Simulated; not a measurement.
**Two states of La$_{3}$P$_{4}$**

```
P La
1.0
    -2.84262    2.95798    5.94645
     3.08087   -3.02068    6.09693
     3.04779    3.07538    0.04389
P La
4 3
Direct
  0.22543 0.26083 0.98044
  0.25649 0.73928 0.51036
  0.78031 0.25767 0.51078
  0.73847 0.75440 0.99633
  0.99617 0.01263 0.95081
  0.00298 0.49449 0.54714
  0.47856 0.49281 0.97655
```

The numbers come from plane-wave PAW DFT: PBE, 420 eV, 3×3×4 (shifted by 0.5, 0.5, 0 steps) k points, cold occupations (width 0.0345 eV). Nothing was relaxed. The cell carries a charge of -1 e on a uniform background.

State A: P4 up (collinear spin). State B: no moments (no spin polarisation).

Q: Which state is lower, and how do they differ?

A: State A is lower by 1.0 meV an atom at zero smearing. So small a gap isn't resolved on this mesh where a state is a metal.

```tsv
state	free energy (meV/atom)	largest moment in a small sphere (μB)	net moment (μB/cell)	gap on mesh (eV)	pressure (GPa)	largest force (eV/Å)
A	0.0	0.60	1.84	metal	n/a	1.94
B	0.9	0.00	0.00	metal	n/a	2.01
```

Origin: a cell with a point defect, so it need not be a known compound. Caveats: the k mesh is coarse if the cell is a metal; atoms or cell far from equilibrium; charged cell with a uniform background; many states at the Fermi level without spin polarisation, so a magnetic state may lie lower.

Time and hardware: of two timed runs behind this (inputs of 7 atoms), the shorter took 91 s of wall time and the longer 2 min, on one thread (processor not recorded). The program was a development build.
